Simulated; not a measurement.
A generator proposed this cell of SiF.

```cif
data_structure
_symmetry_space_group_name_H-M 'F-43m'
_symmetry_Int_Tables_number 216
_cell_length_a 5.1751
_cell_length_b 5.1751
_cell_length_c 5.1751
_cell_angle_alpha 90.000
_cell_angle_beta 90.000
_cell_angle_gamma 90.000
_cell_volume 138.60
loop_
_atom_site_label
_atom_site_type_symbol
_atom_site_symmetry_multiplicity
_atom_site_Wyckoff_symbol
_atom_site_fract_x
_atom_site_fract_y
_atom_site_fract_z
_atom_site_occupancy
Si1 Si 4 a 0.00000 0.00000 0.00000 1
F1 F 4 c 0.25000 0.25000 0.25000 1
```

Computed with DFT PBE, scalar-relativistic, plane waves, PAW. Cutoff 420 eV; k points 6×6×6 on the computed 2-atom cell (Γ-centred); Gaussian smearing, width 0.10 eV; no spin polarisation.

The zero of energy is the elements' standard structures at the same level (F₂ as a molecule); no fitted shifts are applied.

Question: Estimate its pressure, forces and energy as it stands.

Answer: The pressure is 4.1 GPa (it wants to expand), the largest force is 0.00 eV/Å (symmetry fixes the atoms), and the energy is −0.14 eV/atom against the elements. The shortest distance is 2.24 Å.

Question: How much does it gain on relaxing, and where does it end?

Answer: Relaxing gains under 0.1 eV/atom (the start's value is from the coarse mesh, so the gain is rough) in 8 ionic steps and ends at −0.17 eV/atom on the finer mesh. The symmetry stays F-43m (No. 216). The end has the zinc blende type. The volume per atom grows by 7.8 %, from 17.3 to 18.7 Å³. The shortest distance goes from 2.24 Å (Si–F) to 2.30 Å (Si–F). Conventional cell: a = 5.307 Å. Si is surrounded by 4 F at 2.30 Å; around F lie 4 Si at 2.30 Å.

The last run used an 18×18×18 mesh for its 2-atom cell and Gaussian smearing of 0.10 eV. An odd number of electrons in the primitive cell allows no gap without spin; a larger cell or a magnetic state could open one. The cell is a metal run without spin; a magnetic state may lie lower. The relaxation can't lower the symmetry of the start. A structure relaxed within its symmetry needn't be a true minimum. Another cell of SiF relaxed alike, in Pmma, lies 1.05 eV/atom lower, so this cell isn't the stable form at this level.

Wall time of the runs, where recorded: PBE single point (3 runs, 2 atoms), 0.62 to 2.3 s each; PBE cell relaxation (3 runs, 2 to 4 atoms), 4.3 s to 4.2 min each. They ran on one thread of Arm Neoverse V2. Launch command: `dft run input.yaml --threads 1 --pin off --max-ram 2560MiB --backend cpu --events-out ev --progress --plain --runs-dir out`. Each time covers all that its run computed. The hosts were shared, so the times are rough. The program was a development build.
